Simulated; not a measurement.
Ca₃As₂ (P-3m1) at 2 levels of theory

One geometry, relaxed with PBE; plane waves with PAW potentials, scalar-relativistic. No spin polarisation. Gaps are the least over mesh and band path; pressure is positive in compression.

```yaml
crystal:
  lattice:
    - [4.81005, 0.00000, 0.00000]
    - [-2.40503, 4.16563, 0.00000]
    - [0.00000, 0.00000, 7.16471]
  atoms:
    - { symbol: Ca, position: [0.00000, 0.00000, 0.00000] }
    - { symbol: Ca, position: [0.33333, 0.66667, 0.66048] }
    - { symbol: Ca, position: [0.66667, 0.33333, 0.33952] }
    - { symbol: As, position: [0.33333, 0.66667, 0.22714] }
    - { symbol: As, position: [0.66667, 0.33333, 0.77286] }
```

```tsv
level	cutoff (eV)	k mesh	gap (eV)	pressure (GPa)
PBE	420	12×12×6	1.26	0.0
```

Problem. What comes out on the same cell with r2SCAN?

Solution.
| level | cutoff (eV) | k mesh | gap (eV) | pressure (GPa) |
| --- | --- | --- | --- | --- |
| r2SCAN | 500 | 12×12×6 | 1.58 | -0.6 |

The cell was found from a structure generator's guess, not taken from experiment.

Time and hardware: 4 of the runs behind this (inputs of 5 atoms) took 41 s to 12 min of wall time each, on one thread of Intel Xeon at 2.5 GHz (Skylake/Cascade Lake). The hosts were shared with other jobs. The program was a development build.
